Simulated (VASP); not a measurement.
# BH: harmonic vibrations of a molecule

BH, molecule in box, 2 atoms in the cell. RPBE, harmonic vibrations; PAW potentials B, H (PBE set).

## Input

INCAR.step1:
```
PREC     = Accurate       # precision mode
ENCUT    = 500            # plane-wave cutoff, eV
EDIFF    = 1E-8           # SCF threshold, eV
ISMEAR   = 0              # smearing method
SIGMA    = 0.01           # smearing width, eV
ISYM     = 0            
LREAL    = False          # projectors in reciprocal space
LASPH    = True           # aspherical terms in the spheres
NELM     = 100            # most SCF steps
ALGO     = Normal         # electronic algorithm
LWAVE    = False          # write WAVECAR
LCHARG   = False          # write CHGCAR
GGA      = RP             # functional
IBRION   = 2              # ionic algorithm
NSW      = 150            # ionic steps
ISIF     = 2              # what is computed and relaxed
EDIFFG   = -0.002         # ionic threshold
POTIM    = 0.5            # step
```

INCAR.step2, as INCAR.step1 but for:
```
- IBRION = 2
- NSW = 150
- ISIF = 2
- EDIFFG = -0.002
- POTIM = 0.5
+ IBRION = 5
+ NFREE = 4
+ POTIM = 0.015
+ NSW = 1
```

KPOINTS:
```
k-points
0
Gamma
  1 1 1
```

POSCAR.step1:
```
BH
1.0
    9.0000000000      0.0000000000      0.0000000000
    0.0000000000      9.0000000000      0.0000000000
    0.0000000000      0.0000000000     11.0000000000
B H
1 1
Direct
    0.5014444400      0.5023333300      0.4470727300
    0.5014444400      0.5023333300      0.5591090900
```

Commands (each step's output is kept before the next begins):
```
cat potpaw_PBE.64/B/POTCAR potpaw_PBE.64/H/POTCAR > POTCAR
cp INCAR.step1 INCAR
cp POSCAR.step1 POSCAR
mpirun -np 4 vasp_gam > vasp.out
cp CONTCAR POSCAR
cp INCAR.step2 INCAR
mpirun -np 4 vasp_gam > vasp.out
```

## Result

- Vibrations (cm⁻¹; a negative value is imaginary): 2249
- Zero-point energy (eV): 0.139
- Translations and rotations, which should read zero (cm⁻¹): -34, -18, 0, 1, 2
- Vibrational entropy at 298 K (meV/K): 0.000
- Displaced cells: 24
- Ionic steps, all stages: 28
- Electronic steps, all stages: 434

VASP 6.6.1 took 131 s on 4 cores (AMD EPYC 9R45 (Zen 5)), a shared host.
